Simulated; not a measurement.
Theory: DFT PBE, scalar-relativistic, plane waves, PAW. All cells share a 420 eV cutoff and Γ-centred k meshes spaced at most about 0.3 Å⁻¹ (about 0.25 or finer for metals, 2π included). No spin polarisation in the final relaxations.

These are static total energies at zero pressure. All come from trial cells, and lower structures may exist.

Question: Order these relaxed structures of Ga2P by energy, lowest first, with the energy over the lowest of them.
A.

```
Ga P
1.0
     0.00000    3.12811    3.12811
     3.12811    0.00000    3.12811
     3.12811    3.12811    0.00000
Ga P
2 1
Direct
  0.50000 0.50000 0.50000
  0.75000 0.75000 0.75000
  0.00000 0.00000 0.00000
```

B.

```
Ga P
1.0
     4.68238    0.00000    0.00000
    -2.34119    4.05506    0.00000
     0.00000    0.00000    5.55539
Ga P
4 2
Direct
  0.00000 0.00000 0.50000
  0.00000 0.00000 0.00000
  0.66667 0.33333 0.25000
  0.33333 0.66667 0.75000
  0.66667 0.33333 0.75000
  0.33333 0.66667 0.25000
```

C.

```
Ga P
1.0
     0.00000    3.14561    3.14561
     3.14561    0.00000    3.14561
     3.14561    3.14561    0.00000
Ga P
2 1
Direct
  0.25000 0.25000 0.25000
  0.75000 0.75000 0.75000
  0.00000 0.00000 0.00000
```

D.

```
Ga P
1.0
     3.70627    0.00000    0.00000
     0.00000    3.70627    0.00000
     0.00000    0.00000    4.38763
Ga P
2 1
Direct
  0.50000 0.00000 0.64905
  0.00000 0.50000 0.35095
  0.00000 0.00000 0.00000
```

Answer: D (0 meV/atom), B (73 meV/atom), C (104 meV/atom), A (193 meV/atom). Forms: D P-4m2; B Ni2In type, P6_3/mmc; C anti-fluorite type, Fm-3m; A F-43m. Counting P atoms around Ga (those within 1.25 times the shortest such distance or 1.15 times the sum of covalent radii; the shortest distance is added where it is long for a bond; a slash parts the counts of unlike sites): D has Ga 2; B has Ga 5 from 2.7 Å/6 from 3.0 Å; C has Ga 4 from 2.7 Å; A has Ga 4 from 2.7 Å/6 from 3.1 Å. Even the lowest lies +0.04 eV/atom against the elements.

In P-4m2, Fm-3m, F-43m an odd number of electrons in the primitive cell allows no gap without spin; a larger cell or a magnetic state could open one. A magnetic state wasn't ruled out in cells without spin, among them P-4m2, Fm-3m, F-43m. Cells relaxed within their symmetry can be saddle points. Some structure types and database cells were kept out of the candidates from the start, so a known form may be missing.

Timing: 4 of the runs behind this (PBE cell relaxation; inputs of 3 to 6 atoms) took 22 s to 2.8 min of wall time each, on one thread of Arm Neoverse V2. Launch command: `dft run input.yaml --threads 1 --pin off --max-ram 2560MiB --backend cpu --events-out ev --progress --plain --runs-dir out`. The hosts were shared, and the program was a development build.
